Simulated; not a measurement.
Polymorphs of SrInH3

The calculation used DFT PBE, scalar-relativistic, plane waves, PAW. Settings: cutoff 420 eV, Γ-centred meshes spaced at most about 0.3 Å⁻¹, and about 0.25 Å⁻¹ or finer for metals (2π included), Gaussian smearing. No spin polarisation.

The zero of energy is the elements' standard structures at the same level (H₂ as a molecule); no fitted shifts are applied.

These are static total energies at zero pressure. Larger cells and other orderings weren't all tried, so the list isn't exhaustive. Kohn–Sham gaps at this level usually fall short of measured ones. With hydrogen, zero-point motion can shift formation energies by some tens of meV/atom.

Invented guesses were relaxed alike, and ends that match in structure were merged. ΔE counts from the first row. Coordination counts H atoms around In and Sr (those within 1.25 times the shortest such distance or 1.15 times the sum of covalent radii; a plus sign parts nearer from farther groups; the shortest distance is added where it is long for a bond). The ends were matched against large subsets of the Crystallography Open Database and the Materials Project, so a missing match doesn't prove that a structure is unreported.

```tsv
#	reached from	type and space group	atoms	Å³/atom	coordination	ΔE (meV/atom)	gap on mesh (eV)	in databases
1	SrZrO3 type (P4mm)	P4mm (No. 99)	5	16.8	Sr 4, In 1+4	0	0.00	no match
2	KAgF3 type (Cmmm)	Cmmm (No. 65)	5	15.9	Sr 2+8, In 6	29	0.00	no match
3	Ca3TlN type (Pm-3m)	cubic perovskite, Pm-3m (No. 221)	5	20.3	Sr 6, In 12 from 3.3 Å	40	0.37	no match
4	CsSnCl3 type (Pm-3m)	cubic perovskite, Pm-3m (No. 221)	5	15.6	Sr 12, In 6	64	0.00	no match
5	random cell	P6/mmm (No. 191)	5	20.3	Sr 12+12 from 4.1 Å, In 6	623	0.00	no match
```

The lowest: Space group P4mm (No. 99), tetragonal, a = 4.211 Å, c = 4.740 Å. Sr has 4 H at 2.54 Å, 4 H at 3.18 Å and 4 In at 3.45 Å; around In lie 1 H at 1.89 Å, 4 H at 2.13 Å, 1 H at 2.85 Å and 4 Sr at 3.45 Å; H on a site of symmetry 4mm is surrounded by 1 In at 1.89 Å; around H on a site of symmetry 2mm lie 2 In at 2.13 Å and 2 Sr at 2.54 Å. Its energy over the elements is +0.02 eV/atom. The formation energy is too near zero to say whether this cell lies below the elements. An observed structure of this formula, if there is one, may be missing.

```
CELL_PARAMETERS angstrom
4.21141 0.00000 0.00000
0.00000 4.21141 0.00000
0.00000 0.00000 4.74005
ATOMIC_POSITIONS crystal
Sr 0.50000 0.50000 0.64217
In 0.00000 0.00000 0.00918
H 0.00000 0.00000 0.40822
H 0.50000 0.00000 0.94222
H 0.00000 0.50000 0.94222
```

The second: Space group Cmmm (No. 65), orthorhombic, a = 5.312 Å, b = 7.113 Å, c = 4.198 Å. Around Sr lie 2 H at 2.66 Å, 8 H at 3.05 Å and 4 In at 3.39 Å; around In lie 6 H at 2.10–2.22 Å and 4 Sr at 3.39 Å; around H on a site of symmetry 2/m lie 2 In at 2.22 Å; H on a site of symmetry mmm has 2 In at 2.10 Å and 2 Sr at 2.66 Å. Counting H atoms around In and Sr, the first has Sr 4, In 1+4 and the second has Sr 2+8, In 6. Cells relaxed within their symmetry can be saddle points. Some candidate types were left out of the draw beforehand, so a known form may be missing.
